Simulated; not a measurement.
**Trial structures of TmCdBr: starts and ends**

Level of theory: DFT PBE, scalar-relativistic, plane waves, PAW, and for the lanthanide a 4f-in-core norm-conserving potential. Settings: cutoff 690 eV, Γ-centred meshes spaced at most about 0.3 Å⁻¹, and about 0.25 Å⁻¹ or finer for metals (2π included), Gaussian smearing. No spin polarisation in the final relaxations.

Each guess was relaxed in cell and atoms at zero pressure, within the symmetry of its start. These are static total energies at zero pressure. Coordination counts Br atoms around Cd and Tm (those within 1.25 times the shortest such distance or 1.15 times the sum of covalent radii, 1.27 where that leaves under three; a plus sign parts nearer from farther groups; the shortest distance is added where it exceeds 1.18 times the sum of covalent radii).

| guess | made from | start group | V start (Å³/atom) | end group | V end (Å³/atom) | coordination at the end | gap on mesh (eV) | E over the lowest end (meV/atom) |
| --- | --- | --- | --- | --- | --- | --- | --- | --- |
| 1 | TaBeB type | P-6m2 | 25.6 | P-6m2 | 27.2 | Tm 3, Cd 6 from 3.4 Å | 0 | 31 |
| 2 | LuCoC type | P4/mmm | 25.3 | P4/mmm | 31.9 | Tm 4, Cd 2 from 3.2 Å | 0 | 482 |
| 3 | KPtN type | P4_2/mmc | 27.0 | ? | ? | ? | ? | ? |
| 4 | random cell | P4/mmm | 28.6 | P4/mmm | 35.7 | Tm 2, Cd 8 from 4.2 Å | 0 | 0 |
| 5 | SrAsAu type | P6_3/mmc | 27.4 | P6_3/mmc | 27.7 | Tm 6, Cd 5 from 3.1 Å | 0 | 400 |
| 6 | PbBrF type | P4/nmm | 23.6 | P4/nmm | 29.1 | Tm 4, Cd 1+4 | 0 | 150 |

Guess 3 as it starts:

```cif
data_structure
_symmetry_space_group_name_H-M 'P4_2/mmc'
_symmetry_Int_Tables_number 131
_cell_length_a 4.0372
_cell_length_b 4.0372
_cell_length_c 9.9500
_cell_angle_alpha 90.000
_cell_angle_beta 90.000
_cell_angle_gamma 90.000
_cell_volume 162.17
loop_
_atom_site_label
_atom_site_type_symbol
_atom_site_symmetry_multiplicity
_atom_site_Wyckoff_symbol
_atom_site_fract_x
_atom_site_fract_y
_atom_site_fract_z
_atom_site_occupancy
Tm1 Tm 2 f 0.50000 0.50000 0.25000 1
Cd1 Cd 2 a 0.00000 0.00000 0.00000 1
Br1 Br 2 c 0.00000 0.50000 0.00000 1
```

Question: Predict the end of this guess and its energy over the lowest end.

Answer: It ends in space group P4_2/mmc (No. 131), with a = 5.645 Å, c = 6.277 Å, 33.3 Å³/atom and no gap. It lies 0.63 eV/atom over the lowest end, above guess 2 and so the highest of the set. Counting Br atoms around Cd and Tm, this end has Tm 4, Cd 2 and the lowest (guess 4) has Tm 2, Cd 8 from 4.2 Å.

Space group P4_2/mmc (No. 131). a = 5.645 Å, b = 5.645 Å, c = 6.277 Å, α = 90.00°, β = 90.00°, γ = 90.00°
| atom | site | symmetry | x | y | z |
| --- | --- | --- | --- | --- | --- |
| Tm | 2f | -4m2 | 0.5000 | 0.5000 | 0.2500 |
| Cd | 2a | mmm. | 0.0000 | 0.0000 | 0.0000 |
| Br | 2c | mmm. | 0.0000 | 0.5000 | 0.0000 |

Formation energies are uncorrected and refer to the elements' standard structures at the same level. The references include crystalline Br.

Question: Is the lowest end bound against the elements?

Answer: Yes: its formation energy is −0.52 eV/atom. A negative formation energy is needed for stability but isn't enough: competing phases decide.

The reference form of Br is held partly by dispersion forces, which this level lacks. Cells relaxed within their symmetry can be saddle points. A lower structure may well exist outside this small set. Some candidate types were left out of the draw beforehand, so a known form may be missing.

The lanthanide is trivalent by construction, without f bands, f moments or other valences. The reference runs of the other elements, and any phases without the lanthanide, used 420 eV, which shifts energies against them by under 10 meV/atom. The lanthanide's reference is the lowest of its hcp, dhcp and fcc cells.

Cost: 6 of the runs behind this (PBE cell relaxation; inputs of 3 to 6 atoms) took 68 s to 7.3 min of wall time each (median 2.5 min), on one thread of Arm Neoverse V2. Launch command: `dft run input.yaml --threads 1 --pin off --max-ram 2560MiB --backend cpu --events-out ev --progress --plain --runs-dir out`. The hosts were shared with other jobs. The program was a development build.
